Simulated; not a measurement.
System: LuN (rock salt type), 2 atoms in the cell.

```yaml
crystal:
  lattice:
    - [0.00000, 2.38000, 2.38000]
    - [2.38000, 0.00000, 2.38000]
    - [2.38000, 2.38000, 0.00000]
  atoms:
    - { symbol: Lu, position: [0.00000, 0.00000, 0.00000] }
    - { symbol: N, position: [0.50000, 0.50000, 0.50000] }
```
Lattice in Å, positions in fractions of it.

Level of theory: HSE06, plane waves, all-electron PAW datasets generated for the crystal, point nucleus.

Cutoff 450 eV; exchange singularity: regularized; k-mesh 6×6×6 Γ-centred; Fermi–Dirac smearing of 0.02 eV; no spin polarisation; no spin–orbit coupling.

(1) How large is the gap on this mesh, is it direct, and where do the band edges lie (fractions of the reciprocal vectors of this cell)?

(2) List the levels near the gap at (0.000, 0.000, 0.000), (0.000, 0.167, 0.167), (0.000, 0.167, -0.333), (0.000, 0.333, 0.333), (0.000, -0.500, -0.500), in eV from the top of the valence band (v1 is the highest filled band, c1 the lowest empty one).

Results:

(1) 0.90 eV, indirect from (0.000, 0.000, 0.000) to (0.000, -0.500, -0.500); the smallest direct gap is 1.64 eV.

(2) 
```
                      k     v4     v3     v2     v1    c1
  (0.000, 0.000, 0.000)  -5.48   0.00   0.00   0.00  4.49
  (0.000, 0.167, 0.167)  -5.50  -2.55  -0.54  -0.54  3.24
 (0.000, 0.167, -0.333)  -5.49  -4.62  -2.68  -2.33  6.05
  (0.000, 0.333, 0.333)  -5.53  -3.57  -0.81  -0.81  1.56
(0.000, -0.500, -0.500)  -5.51  -2.62  -0.74  -0.74  0.90
```

A gap read on the mesh is an upper bound of this method's gap, since the mesh can miss a band edge. Spin–orbit coupling is left out; with heavy elements it can shift the gap and split levels by tenths of an eV.
